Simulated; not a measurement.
## Energy, volume and coordination in MgTe₅

Method: DFT PBE, scalar-relativistic, plane waves, PAW. All cells share a 420 eV cutoff and Γ-centred k meshes spaced at most about 0.3 Å⁻¹ (about 0.25 or finer for metals, 2π included). No spin polarisation.

All energies are static (0 K, no zero-point motion). Rows are sorted by volume; energies count from the lowest form computed. Coordination counts Te atoms around Mg (those within 1.25 times the shortest such distance or 1.15 times the sum of covalent radii, 1.27 where that leaves under three; a plus sign parts nearer from farther groups; the shortest distance is added where it exceeds 1.18 times the sum of covalent radii).

```tsv
row	form	source	atoms	coordination	V (Å³/atom)	gap on mesh (eV)	ΔE (meV/atom)
1	F-43m	invented	6	Mg 16 from 3.7 Å	30.4	0	530
2	P-62m	invented	6	Mg 6	30.7	0	170
3	CaCu5 type, P6/mmm	invented	6	Mg 6+12 from 3.7 Å	32.5	0	490
4	P4/mmm	invented	6	Mg 6	36.3	0	0
5	P-6m2	invented	6	Mg 5	47.4	0	?
```

The cell of row 5:

```
Mg Te
1.0
     7.85722    0.00000    0.00000
    -3.92861    6.80455    0.00000
     0.00000    0.00000    5.31577
Mg Te
1 5
Cartesian
  3.9286 2.2682 2.6579
  6.4374 0.8197 2.6579
  3.9286 5.1651 2.6579
  1.4198 0.8197 2.6579
  3.9286 2.2682 0.0000
  0.0000 4.5364 0.0000
```

**Question.** How far above the lowest form does the open row lie?

**Answer.** 0.80 eV/atom, which puts it above row 1, the highest in the table. Counting Te atoms around Mg, row 5 has Mg 5 and the lowest form (row 4) has Mg 6. Row 5 holds Te–Te units of three or more atoms (shortest 2.84 Å); the lowest form (row 4) holds Te–Te bonds in all directions (shortest 3.01 Å).

An observed structure of this formula, if there is one, may be missing.

Spin–orbit coupling, which can matter for Te, is left out. Cells relaxed within their symmetry can be saddle points. Some candidate types were left out of the draw beforehand, so a known form may be missing.
